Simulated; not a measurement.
# Pressure against volume in CaRu2O5

It was reached by relaxing an invented guess, and it needn't be the stable form of this composition.

All numbers below come from DFT PBE, scalar-relativistic, plane waves, PAW. The final run on the 8-atom cell used 420 eV, a Γ-centred 8×8×6 mesh, 0.10 eV smearing and collinear spin.

Space group P4/mmm (No. 123). a = 4.106 Å, b = 4.106 Å, c = 6.431 Å, α = 90.00°, β = 90.00°, γ = 90.00°
```tsv
atom	site	symmetry	x	y	z
Ca	1d	4/mmm	0.5000	0.5000	0.5000
Ru	2f	mmm.	0.5000	0.0000	0.0000
O	1c	4/mmm	0.5000	0.5000	0.0000
O	4i	2mm.	0.0000	0.5000	0.7222
```

The cell was set to several volumes, with shape and atoms relaxed at each where symmetry leaves them free. Pressure is positive in compression, and energies count from the lowest row. No row has a gap on its mesh.

```
row  V (Å³/atom)  P (GPa)  ΔE (meV/atom)  largest moment (μB)
  1       11.925    16.08           67.2                 0.00
  2       12.331        ?              ?                    ?
  3       12.738     5.91           12.8                 0.00
  4       13.144     2.09            3.1                 0.00
  5       13.551     0.00            0.0                 0.36
  6       13.957    -2.43            3.1                 0.40
  7       14.364    -4.52           12.0                 0.42
  8       14.906    -6.81           31.3                 0.43
```

**Question.** Find B = −V·ΔP/ΔV from rows 4 and 6 and from rows 1 and 3, and from the two its slope B′ and its value B0 at zero pressure.

**Answer.** Rows 4 and 6 give −(13.144 + 13.957)/2 × (-2.43 − (2.09))/(13.957 − 13.144) = 75.3 GPa at a mean pressure of -0.17 GPa. Rows 1 and 3 give −(11.925 + 12.738)/2 × (5.91 − (16.08))/(12.738 − 11.925) = 154.3 GPa at a mean pressure of 10.99 GPa. So B′ = (154.3 − 75.3)/(10.99 − (-0.17)) = 7.08 and B0 = 75.3 − 7.08 × (-0.17) = 76.5 GPa. A third-order Birch–Murnaghan fit to all the energies gives B0 = 87.4 GPa and B′ = 6.0.

**Question.** Estimate the pressure and energy of row 2.

**Answer.** From row 5, V0 = 13.551 × (1 + (0.00)/76.5) = 13.551 Å³/atom. Murnaghan's form P = (B0/B′)·[(V0/V)^B′ − 1] gives (76.5/7.08) × [(13.551/12.331)^7.08 − 1] = 10.27 GPa; the computed pressure is 10.55 GPa, so the estimate is off by -0.28 GPa. The work of compression from row 3, with the mean of the two pressures, gives ΔE = 12.8 + (10.27 + 5.91)/2 × (12.738 − 12.331)/160.2 × 1000 = 33.4 meV/atom (1 eV/Å³ = 160.2 GPa); the computed value is 33.6 meV/atom. Its largest moment is 0.00 μB.

Another magnetic order may lie lower. All volumes keep the k mesh of the relaxed cell. The moments change along the series, which bends the curve. A later test with randomly moved atoms came back to the same energy, though modes that don't fit the test's cell weren't probed.

Wall-clock times with 8 atoms in the input, where recorded: PBE cell relaxation (2 runs), 71 s to 3.6 min each; PBE fixed-volume relaxation (7 runs), 2.1 to 5.1 min each. They ran on one thread of Intel Xeon Platinum 8488C (Sapphire Rapids). Launch command: `dft run input.yaml --threads 1 --pin off --max-ram 2560MiB --backend cpu --events-out ev --progress --plain --runs-dir out`. The times give a sense of scale, and aren't a controlled comparison. The hosts were shared, and the program was a development build.
